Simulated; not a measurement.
A crystal relaxed with r2SCAN has space group Imm2 (No. 44) and a = 3.862 Å, b = 11.586 Å, c = 5.460 Å.

| atom | site | x | y | z |
| --- | --- | --- | --- | --- |
| Al | 2a | 0.0000 | 0.0000 | 0.9996 |
| Xx | 2b | 0.5000 | 0.0000 | 0.7496 |
| Ga | 4d | 0.5000 | 0.1669 | 0.5001 |
| Xx | 4d | 0.0000 | 0.1668 | 0.2503 |

The r2SCAN gap is indirect, 1.91 eV (Γ to X), below the direct gap of 2.30 eV at Γ–X (0.90 of the way from Γ). HSE06 gives an indirect gap of 2.28 eV, from Γ to X; the least direct gap is 2.67 eV at X. With PBE the valence top lies at Γ and the conduction bottom at X, 1.63 eV higher; the smallest vertical gap, at Γ–X (0.90 of the way from Γ), is 2.00 eV. A second conduction valley, at T, lies only 3 meV higher, so their order isn't settled. Meshes: r2SCAN 8×8×8, HSE06 6×6×6, PBE 8×8×8. r2SCAN's ε∞ is 8.7, 8.6 and 8.6 along x, y and z.

Q: Which element is Xx?
A. Bi
B. Sb
C. N
D. P

A: D. Xx is P: an ordered 6-atom cell of AlGa2P3 on the zincblende lattice (Imm2). Al is surrounded by 4 P at 2.36–2.37 Å; P is surrounded by 2 Al at 2.36 Å and 2 Ga at 2.37 Å; Ga is surrounded by 4 P at 2.36–2.37 Å; P is surrounded by 3 Ga at 2.36 Å and 1 Al at 2.37 Å.

Spin-unpolarised throughout. Whether this structure exists isn't addressed.

For a response run the program warns that the ground state's bands aren't all converged, so ε∞ carries an extra error.

Time and hardware: 7 timed runs behind this (inputs of 6 atoms) took 17 s to 3.2 min of wall time each (median 72 s), on 2 threads of AMD EPYC 7R13 (Zen 3), plus one NVIDIA H100 GPU for 3 of the runs. Among them: PBE band structure, 17 s on 2 threads; HSE06 single point, 91 s on one NVIDIA H100 GPU, with 2 threads. This isn't a like-for-like benchmark. The hosts were shared, and the program was a development build.
